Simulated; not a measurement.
The calculation used DFT PBE, scalar-relativistic, plane waves, PAW, and for the lanthanide a 4f-in-core norm-conserving potential. Cutoff 690 eV, Γ-centred meshes of about 0.25 Å⁻¹ or finer for metals and 0.3 Å⁻¹ for insulators (2π included), Gaussian smearing. No spin polarisation.

Temperature and zero-point effects are left out.

Two forms of TbGa₂O₃ were relaxed alike.

A.

Space group R-3m:H (No. 166). a = 6.040 Å, b = 6.040 Å, c = 8.693 Å, α = 90.00°, β = 90.00°, γ = 120.00°
```
atom  site  symmetry       x       y       z
  Tb    3a       -3m  0.0000  0.0000  0.0000
  Ga    6c        3m  0.3333  0.6667  0.3366
   O    9d      .2/m  0.8333  0.1667  0.1667
```

B.

Space group P4/mmm (No. 123). a = 3.202 Å, b = 3.202 Å, c = 8.385 Å, α = 90.00°, β = 90.00°, γ = 90.00°
```
atom  site  symmetry       x       y       z
  Tb    1d     4/mmm  0.5000  0.5000  0.5000
  Ga    2g       4mm  0.0000  0.0000  0.1565
   O    2h       4mm  0.5000  0.5000  0.2225
   O    1b     4/mmm  0.0000  0.0000  0.5000
```

Problem. Which form is favoured at zero pressure, and by what margin per atom?

Solution. B is lower, by 49 meV/atom. A has space group R-3m (No. 166), 15.3 Å³/atom and no gap on its mesh; B has space group P4/mmm (No. 123), 14.3 Å³/atom and no gap. Counting O atoms around Ga and Tb (those within 1.25 times the shortest such distance or 1.15 times the sum of covalent radii, 1.27 where that leaves under three; a plus sign parts nearer from farther groups; the shortest distance is added where it exceeds 1.18 times the sum of covalent radii), A has Tb 6, Ga 3 from 2.2 Å and B has Tb 6, Ga 4+1 from 2.3 Å. The denser one is the lower, and pressure would at first widen the difference. In A, Tb is surrounded by 6 O at 2.27 Å and 2 Ga at 2.87 Å; around Ga lie 3 O at 2.25 Å and 1 Tb at 2.87 Å; O has 2 Ga at 2.25 Å and 2 Tb at 2.27 Å. In B, Tb is surrounded by 6 O at 2.26–2.33 Å; Ga has 4 O at 2.33 Å, 1 Ga at 2.62 Å and 1 O at 2.88 Å; O on a site of symmetry 4mm is surrounded by 1 Tb at 2.33 Å and 4 Ga at 2.33 Å; 1 more site not described. Both come from trial cells of a structure search.

In R-3m, P4/mmm an odd number of valence electrons (the lanthanide is held trivalent, its 4f shell in the core) allows no gap without spin; another valence of the lanthanide, a larger cell or a magnetic state could open one. B has imaginary phonons (to 417i cm⁻¹), so it is a saddle point at this level. Other cells relaxed within their symmetry can be saddle points.

The lanthanide is trivalent by construction, without f bands, f moments or other valences.

Wall times, where recorded: PBE cell relaxation (2 runs, 6 atoms), 40 to 58 s each on one thread; PBE phonon run, 6.9 min on 3 threads. They ran on Intel Xeon 6975P-C (Granite Rapids). Launch command of the longest: `dft run input.yaml --threads 3 --pin off --max-ram 8448MiB --backend cpu --events-out ev --progress --plain --runs-dir out`. Each time covers all that its run computed. The hosts were shared with other jobs. The program was a development build.
